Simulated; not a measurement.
Mn, omega (AlB2-type): geometry optimisation

Level of theory: DFT, r2SCAN, plane waves (500 eV) with PAW, scalar-relativistic. The PAW files were generated under PBE, with cores re-solved for the functional.

k-point mesh 9×9×13, Fermi-Dirac smearing 0.1 eV, no spin polarisation. Cell and atoms relax.

Starting structure:

```yaml
crystal:
  lattice:
    - [4.0493320461, 0.0, 0.0]
    - [-2.024666023, 3.5068244202, 0.0]
    - [0.0, 0.0, 2.4822405442]
  atoms:
    - { symbol: Mn, position: [0.0, 0.0, 0.0] }
    - { symbol: Mn, position: [0.3333333333, 0.6666666667, 0.5] }
    - { symbol: Mn, position: [0.6666666667, 0.3333333333, 0.5] }
hamiltonian:
  xc: r2scan
  pseudopotentials:
    kind: paw
    paw:
      Mn: "pseudopotentials/Mn.paw"
basis:
  ecutwfc: 500
  fft_grid_basis: typed
kpoints:
  mp_grid: { grid: [9, 9, 13], shift: [0, 0, 0] }
magnetization:
  spin_polarized: false
scf:
  occupations: { method: fermi_dirac, width: 0.1 }
relax:
  max_steps: 60
  f_tol: 0.01
  cell: {}
```

What cell does the relaxation end in?

P6/mmm with a = 3.875 Å, c = 2.419 Å (c/a = 0.624); 10.49 Å³ per atom against 11.75 at the start (-10.7 %).

How much energy does the relaxation gain?

119.1 meV per atom.

Path of the relaxation (the plane waves are chosen anew near the end, which can shift the energy a little):

```csv
step,E − E(final) (meV/atom),V (Å³/atom),P (GPa),max force (eV/Å)
0,119.14,11.750,-26.68,0.000
1,5.89,10.720,-6.33,0.000
2,0.06,10.431,1.62,0.000
3,-0.27,10.473,0.43,0.000
4,-0.29,10.488,0.00,0.000
5,0.00,10.488,-0.03,0.000
```

Spin polarisation is off here; a magnetic state may lie lower.

Time and hardware: the r2SCAN relaxation behind this (3 atoms in its input) needed 92 s on one thread of Intel Xeon Platinum 8259CL (Skylake/Cascade Lake). The command was `dft run input.yaml --threads 1 --pin off --max-ram 3584MiB --backend cpu --events-out ev --progress --plain --runs-dir out`. The host was shared, so the time is rough. The program was a development build.
